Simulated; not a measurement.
The elements of this relaxed trial crystal are hidden behind letters.

```
lattice vectors (Å)
   2.3600   -2.6053    0.0000
   2.3600    2.6053    0.0000
  -0.2996    0.0000    6.5122
fractional positions
X 0.4976 0.9498 0.8111
X 0.0502 0.5024 0.1889
Z 0.3799 0.4349 0.6439
Z 0.5651 0.6201 0.3561
Z 0.0071 0.9929 0.0000
```

Theory: DFT PBE, scalar-relativistic, plane waves, PAW. Plane waves to 420 eV, an 8×8×4 mesh through Γ for the 5-atom cell and 0.02 eV Gaussian smearing; no spin polarisation.

```
Space group                              : C2 (No. 5)
Conventional cell                        : a = 4.720 Å, b = 5.211 Å, c = 6.519 Å, β = 92.6°
Volume per atom                          : 16.02 Å³
Density                                  : 2.37 g/cm³
Energy over the elements                 : −0.649 eV/atom
Gap on the 8×8×4 mesh of the 5-atom cell : 1.31 eV
```

Energies are uncorrected and count from the elements' standard states at the same level.

**Question.** X is an s-block element of period 2 and Z is a p-block element of period 3. Which elements are they?

**Answer.** X = Be, Z = S, so the formula is Be2S3. Density times volume gives a mean mass of 2.37 × 16.02/1.6605 = 22.9 u per atom, and this set has 22.8 u. Among the elements that the hints allow, noble gases aside, only these give it. Around Be lie 4 S at 2.08–2.16 Å; around S on a site of symmetry 1 lie 2 Be at 2.08–2.12 Å and 1 S at 2.11 Å; S on a site of symmetry 2 is surrounded by 4 Be at 2.13–2.16 Å.

Kohn–Sham gaps at this level usually fall short of measured ones. A later test with randomly moved atoms came back to the same energy, though modes that don't fit the test's cell weren't probed.

Of two of the runs behind this (PBE cell relaxation; inputs of 5 atoms), the shorter took 11 s of wall time and the longer 34 s, on one thread of Intel Xeon Platinum 8488C (Sapphire Rapids). Launch command: `dft run input.yaml --threads 1 --pin off --max-ram 2560MiB --backend cpu --events-out ev --progress --plain --runs-dir out`. The hosts were shared with other jobs. The program was a development build.
